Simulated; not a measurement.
**V, fcc: geometry optimisation**

Method: DFT, r2SCAN, plane waves (500 eV) with PAW, scalar-relativistic. (PAW data from PBE, frozen cores regenerated.)

k-point mesh 14×14×14, Fermi-Dirac smearing 0.1 eV, no spin polarisation. Cell and atoms relax.

Starting structure:

```
V
1.0
     0.00000    1.90500    1.90500
     1.90500    0.00000    1.90500
     1.90500    1.90500    0.00000
V
1
Direct
  0.00000 0.00000 0.00000
```

What cell does the relaxation end in?

Fm-3m with a = 3.802 Å; 13.74 Å³ per atom against 13.83 at the start (-0.7 %).

How much energy does the relaxation gain?

0.4 meV per atom.

Run time: the r2SCAN relaxation behind this took 14 s of wall time on one thread of Intel Xeon Platinum 8259CL (Skylake/Cascade Lake). The host was shared, and the program was a development build.
